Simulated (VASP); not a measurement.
Runs of VASP 6.6.1 on NdN. It takes space group P-6m2 (No. 187, hexagonal). Conventional cell: a = 3.386 Å, b = 3.386 Å, c = 3.305 Å, α = 90.00°, β = 90.00°, γ = 120.00°. Nd (site symmetry -6m2) is surrounded by 6 N at 2.56 Å. N (site symmetry -6m2) has 6 Nd at 2.56 Å as nearest neighbours. The cell comes from a database or a generator and needn't be the stable form of this composition.

| level | spin | U | fixed moment (μB) | gap on the mesh (eV) | pressure (GPa) | moment (μB) |
| --- | --- | --- | --- | --- | --- | --- |
| PBEsol+U | collinear, zero start | Nd f U = 5 eV | - | none | -5.1 | 3.01 |
| r2SCAN+U | collinear, random start | Nd f U = 8 eV | - | (b) | -0.2 | 3.00 |
| r2SCAN+U | collinear, ferromagnetic start | Nd f U = 8 eV | 3 | - | 1.3 | 3.00 |
| PBEsol+U | collinear, zero start | Nd f U = 6 eV | - | none | -3.3 | 3.01 |
| PBEsol+U | collinear, ferromagnetic start | Nd f U = 5 eV | - | none | -4.9 | 3.03 |
| PBEsol+U | collinear, ferromagnetic start | Nd f U = 6 eV | 1 | - | (c) | 1.00 |
| r2SCAN+U | collinear, ferromagnetic start | Nd f U = 5 eV | - | none | 0.4 | 3.01 |
| r2SCAN+U | collinear, zero start | Nd f U = 8 eV | - | none | (a) | 3.00 |

Alike in all rows: task single point; potentials or basis VASP PAW PBE potentials, release 64 (Nd, N); cell as given; k mesh 6 × 6 × 6; cutoff (eV) 520; smearing gaussian 0.05 eV.

Problem. Fill in the values left out.

Solution. (a) 0.7; (b) 0.15; (c) -4.6.

Caveats: the magnetic or orbital state may not be the lowest; the PAW data sets were made with another functional, which shifts forces and pressure a little; spin-orbit coupling is left out, which moves the levels of the heavy elements; the total moment is fixed, so each spin has its own Fermi level (some runs); the moment is held away from its start (some runs).

A k mesh can miss the band edges, and the runs leave out spin-orbit coupling on Nd.

A gap of «none» marks a metal or a gap under the smearing width.

Wall-clock times with 2 atoms in the input: PBEsol+U single point (4 runs), 1.9 to 6 min each on one MPI rank of AMD EPYC 7R43 (Zen 3); r2SCAN+U single point (4 runs), 4.7 to 8.8 min each on one MPI rank of Intel Xeon Platinum 8488C (Sapphire Rapids). Launch command: `mpirun -np 1 vasp_std > vasp.out`. The times give a sense of scale, and aren't a controlled comparison. The hosts were shared with other jobs, which can slow a run.
